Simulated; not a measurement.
All numbers below come from DFT PBE, scalar-relativistic, plane waves, PAW. All cells share a 420 eV cutoff and Γ-centred k meshes spaced about 0.3 Å⁻¹ or finer (0.25 for metals, 2π included). No spin polarisation.

Temperature and zero-point effects are left out.

Two relaxed structures of Y₂BN₃:

1.

Space group Pmm2 (No. 25). a = 2.921 Å, b = 3.137 Å, c = 7.903 Å, α = 90.00°, β = 90.00°, γ = 90.00°
```csv
atom,site,symmetry,x,y,z
Y,1c,mm2,0.5000,0.0000,0.0003
Y,1a,mm2,0.0000,0.0000,0.3905
B,1d,mm2,0.5000,0.5000,0.6826
N,1b,mm2,0.0000,0.5000,0.1467
N,1b,mm2,0.0000,0.5000,0.7783
N,1d,mm2,0.5000,0.5000,0.5016
```

2.

Space group R-3m:H (No. 166). a = 3.556 Å, b = 3.556 Å, c = 23.560 Å, α = 90.00°, β = 90.00°, γ = 120.00°
```json
{"atom": "Y", "site": "6c", "symmetry": "3m", "x": "0.0000", "y": "0.0000", "z": "0.7268"}
{"atom": "B", "site": "3b", "symmetry": "-3m", "x": "0.6667", "y": "0.3333", "z": "0.8333"}
{"atom": "N", "site": "3a", "symmetry": "-3m", "x": "0.0000", "y": "0.0000", "z": "0.0000"}
{"atom": "N", "site": "6c", "symmetry": "3m", "x": "0.6667", "y": "0.3333", "z": "0.7764"}
```

Question: Which form is favoured at zero pressure, and by what margin per atom?

Answer: Cell 2 is lower, by 0.57 eV/atom. Cell 1 has space group Pmm2 (No. 25), 12.1 Å³/atom and no gap on its mesh; cell 2 has space group R-3m (No. 166), 14.3 Å³/atom and a gap of 1.57 eV. Counting N atoms around B and Y (those within 1.25 times the shortest such distance or 1.15 times the sum of covalent radii; a plus sign parts nearer from farther groups; a slash parts the counts of unlike sites), cell 1 has Y 6/4+4, B 1+2 and cell 2 has Y 6, B 2. The lower one is the more open, so pressure narrows the difference. Both come from trial cells of a structure search.

Kohn–Sham gaps at this level usually fall short of measured ones. The zero gap of Pmm2 may come from the functional, which often closes small gaps, or the cell may be a true semimetal. Trial moments fell under 0.15 μB along the way in Pmm2; another start might hold them. With atoms moved at random, cell 2 came back. Cell 1 had no clear such test and can be a saddle point.

Wall times with 6 atoms in the input, where recorded: PBE single point (2 runs), 44 to 45 s each; PBE cell relaxation (2 runs), 88 s to 4.8 min each. They ran on one thread of Arm Neoverse N1. Launch command: `dft run input.yaml --threads 1 --pin off --max-ram 2560MiB --backend cpu --events-out ev --progress --plain --runs-dir out`. This isn't a like-for-like benchmark. The hosts were shared, and the program was a development build.
